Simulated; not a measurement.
The elements of this relaxed trial crystal are hidden behind letters.

```
lattice vectors (Å)
   1.4153    0.8171   12.0184
  -1.4153    0.8171   12.0184
   0.0000   -1.6342   12.0184
fractional positions
X 0.0000 0.0000 0.0000
Z 0.7423 0.7423 0.7423
Z 0.5000 0.5000 0.5000
Z 0.2577 0.2577 0.2577
Q 0.3697 0.3697 0.3697
Q 0.1232 0.1232 0.1232
Q 0.6303 0.6303 0.6303
Q 0.8768 0.8768 0.8768
```

Theory: DFT PBE, scalar-relativistic, plane waves, PAW. The final run on the 8-atom cell used 420 eV, a Γ-centred 12×12×12 mesh, 0.10 eV smearing and no spin polarisation.

- Space group: R-3m (No. 166)
- Conventional cell: a = 2.831 Å, c = 36.055 Å
- Volume per atom: 10.42 Å³
- Density: 12.22 g/cm³
- Energy over the elements: −1.74 eV/atom
- Gap on the 12×12×12 mesh of the 8-atom cell: 0 eV (a metal)

Energies are uncorrected and count from the elements' standard states at the same level.

Question: X is an s-block element of period 2, Z is a d-block element of period 6 and Q is a p-block element of period 2. Which elements are they?

Answer: X = Li, Z = Ta, Q = O, so the formula is LiTa3O4. Density times volume gives a mean mass of 12.22 × 10.42/1.6605 = 76.7 u per atom, and this set has 76.7 u. Around Li lie 6 O at 2.09 Å, 6 Li at 2.83 Å and 6 Ta at 3.18 Å; around Ta on a site of symmetry 3m lie 3 O at 2.16 Å, 3 O at 2.37 Å, 6 Ta at 2.83 Å and 3 Li at 3.18 Å; O on its first site has 3 Li at 2.09 Å and 3 Ta at 2.16 Å; 2 more sites not described. Other sets within the hints have nearly the same mass, so mass alone doesn't settle it; this one was computed.

These runs have no spin–orbit coupling, which can matter for Ta. A structure relaxed within its symmetry needn't be a true minimum. Another cell of the same search, in P1, lies 88 meV/atom lower, so this cell isn't the stable form at this level.

Wall-clock times with 8 atoms in the input, where recorded: PBE single point (2 runs), 22 to 27 s each; PBE cell relaxation (3 runs), 1.7 to 15 min each. They ran on one thread of Intel Xeon at 2.7 GHz. Launch command: `dft run input.yaml --threads 1 --pin off --max-ram 2560MiB --backend cpu --events-out ev --progress --plain --runs-dir out`. The times give a sense of scale, and aren't a controlled comparison. The hosts were shared, so the times are rough. The program was a development build.
